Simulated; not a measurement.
Theory: DFT PBE, scalar-relativistic, plane waves, PAW. All cells share a 420 eV cutoff and Γ-centred k meshes spaced about 0.3 Å⁻¹ or finer (0.25 for metals, 2π included). No spin polarisation.

All energies are static (0 K, no zero-point motion).

Two relaxed structures of LaSb:

A.

```yaml
crystal:
  lattice:
    - [4.54626, 0.00000, 0.00000]
    - [-2.27313, 3.93718, 0.00000]
    - [0.00000, 0.00000, 7.81276]
  atoms:
    - { symbol: La, position: [0.33333, 0.66667, 0.25000] }
    - { symbol: La, position: [0.66667, 0.33333, 0.75000] }
    - { symbol: Sb, position: [0.00000, 0.00000, 0.50000] }
    - { symbol: Sb, position: [0.00000, 0.00000, 0.00000] }
```

B.

```yaml
crystal:
  lattice:
    - [2.16850, -6.15212, 0.00000]
    - [2.16850, 6.15212, 0.00000]
    - [0.00000, 0.00000, 4.95277]
  atoms:
    - { symbol: La, position: [0.12286, 0.87714, 0.25000] }
    - { symbol: La, position: [0.87714, 0.12286, 0.75000] }
    - { symbol: Sb, position: [0.38541, 0.61459, 0.25000] }
    - { symbol: Sb, position: [0.61459, 0.38541, 0.75000] }
```

Question: Which is lower in energy, and by how much?

Answer: A is lower, by 24 meV/atom. A has the anti-nickel arsenide type, space group P6_3/mmc (No. 194), 35.0 Å³/atom and no gap on its mesh; B has space group Cmcm (No. 63), 33.0 Å³/atom and no gap. Counting Sb atoms around La (those within 1.25 times the shortest such distance or 1.15 times the sum of covalent radii, 1.27 where that leaves under three; a plus sign parts nearer from farther groups), A has La 6 and B has La 5+2. The lower one is the more open, so pressure narrows the difference. Both come from trial cells of a structure search, whose lowest cell (rock salt type, Fm-3m, 35.1 Å³/atom) lies 99 meV/atom below the lower of the two. The part of the Crystallography Open Database at hand lists LaSb in space group No. 225, which no cell shown has.

The k mesh leaves some 4 meV/atom of noise in the energy of each metallic cell. Spin–orbit coupling, which can matter for Sb, is left out. The zero gap of Cmcm may come from the functional, which often closes small gaps, or the cell may be a true semimetal. Cells relaxed within their symmetry can be saddle points. Some types were kept out of the candidates beforehand, so the set may lack a known form.

Time and hardware: 3 of the runs behind this (PBE cell relaxation; inputs of 2 to 4 atoms) needed 15 s to 2.4 min of wall time each, on one thread of Intel Xeon 6975P-C (Granite Rapids). Launch command: `dft run input.yaml --threads 1 --pin off --max-ram 2560MiB --backend cpu --events-out ev --progress --plain --runs-dir out`. The hosts were shared, and the program was a development build.
